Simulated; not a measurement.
Method: DFT PBE, scalar-relativistic, plane waves, PAW. All cells share a 420 eV cutoff and Γ-centred k meshes spaced at most about 0.3 Å⁻¹ (about 0.25 or finer for metals, 2π included). No spin polarisation.

All energies are static (0 K, no zero-point motion).

Question: Which of these relaxed structures of CaZr2N2 is the lowest in energy?
A.

Space group I4/mmm (No. 139). a = 4.079 Å, b = 4.079 Å, c = 10.465 Å, α = 90.00°, β = 90.00°, γ = 90.00°
```tsv
atom	site	symmetry	x	y	z
Ca	2a	4/mmm	0.0000	0.0000	0.0000
Zr	4e	4mm	0.0000	0.0000	0.3272
N	4d	-4m2	0.0000	0.5000	0.2500
```

B.

Space group I4/mmm (No. 139). a = 3.258 Å, b = 3.258 Å, c = 14.891 Å, α = 90.00°, β = 90.00°, γ = 90.00°
```tsv
atom	site	symmetry	x	y	z
Ca	2a	4/mmm	0.0000	0.0000	0.0000
Zr	4e	4mm	0.5000	0.5000	0.1771
N	4e	4mm	0.5000	0.5000	0.3275
```

C.

Space group P-4m2 (No. 115). a = 3.398 Å, b = 3.398 Å, c = 8.733 Å, α = 90.00°, β = 90.00°, γ = 90.00°
| atom | site | symmetry | x | y | z |
| --- | --- | --- | --- | --- | --- |
| Ca | 1d | -4m2 | 0.0000 | 0.0000 | 0.5000 |
| Zr | 2f | 2mm. | 0.5000 | 0.5000 | 0.8126 |
| N | 2g | 2mm. | 0.0000 | 0.5000 | 0.3158 |

Answer: B. The next of these, A, lies 0.31 eV/atom higher. Counting N atoms around Ca and Zr (those within 1.25 times the shortest such distance or 1.15 times the sum of covalent radii, 1.27 where that leaves under three; the shortest distance is added where it exceeds 1.18 times the sum of covalent radii): B has Ca 2, Zr 5; A has Ca 8 from 3.3 Å, Zr 4; C has Ca 4, Zr 2. All come from invented guesses. The lowest form computed isn't among them: it has space group P6_3mc (No. 186), 15.9 Å³/atom and lies 5 meV/atom below the best shown.

Cells relaxed within their symmetry can be saddle points. Some types were kept out of the candidates beforehand, so the set may lack a known form.
